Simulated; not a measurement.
**TiTe2 (fluorite): a single-point run**

Wanted: a converged single-point run for TiTe2 (fluorite), and a check of what comes out. The structure is shown as the input types it.

Method: DFT PBE, scalar-relativistic, plane waves, PAW.

1 further run of the same task is left out (set aside as unsound or not needed). Runs told in other sessions of the task aren't counted.

## 1. Starting point

It takes space group Fm-3m (No. 225, cubic). Conventional cell: a = 6.886 Å, b = 6.886 Å, c = 6.886 Å, α = 90.00°, β = 90.00°, γ = 90.00°. Ti (site symmetry m-3m) is surrounded by 8 Te at 2.98 Å. Te (site symmetry -43m) is surrounded by 4 Ti at 2.98 Å.

Structure file:

```xyz
3
Lattice="0.0000 3.4429 3.4429 3.4429 0.0000 3.4429 3.4429 3.4429 0.0000" Properties=species:S:1:pos:R:3 pbc="T T T"
Ti    0.0000    0.0000    0.0000
Te    1.7214    1.7214    1.7214
Te    5.1643    5.1643    5.1643
```

## 2. The run

input.yaml reads:

```yaml
crystal:
  lattice:
    - [0.0, 3.4428591255, 3.4428591255]
    - [3.4428591255, 0.0, 3.4428591255]
    - [3.4428591255, 3.4428591255, 0.0]
  atoms:
    - { symbol: Ti, position: [0.0, 0.0, 0.0] }
    - { symbol: Te, position: [0.25, 0.25, 0.25] }
    - { symbol: Te, position: [0.75, 0.75, 0.75] }
basis:
  ecutwfc: 420
  ecutrho_ratio: 4
kpoints:
  mp_grid: { grid: [10, 10, 10] }
hamiltonian:
  xc: pbe
scf:
  occupations: { method: gaussian, width: 0.05 }
  convergence: { dr2_threshold: 1.0e-20 }
  max_iter: 50
output:
  forces: true
  stress: true
```

The run is started by

```console
dft run input.yaml --threads 2 --pin off --max-ram 2662MiB --backend cpu --events-out ev --progress --plain --runs-dir out
```

Q: Will this input give a usable result? If not, why, and what should change?

The run converged and reported no error. That alone doesn't make the input a sound one.

Look at the input: scf.convergence.dr2_threshold is 1.0e-20. What could go wrong: threshold needlessly tight. Once met, so tight a threshold does no harm; it costs cycles.

Run again and compare: delete scf.convergence.dr2_threshold (the default then holds).

Run times: of two timed runs behind this (inputs of 3 atoms), the shorter took 3.1 s of wall time and the longer 4.9 s, on 2 threads of Arm Neoverse V2. Of these: PBE single point, 3.1 s. The hosts were shared, and the program was a development build.
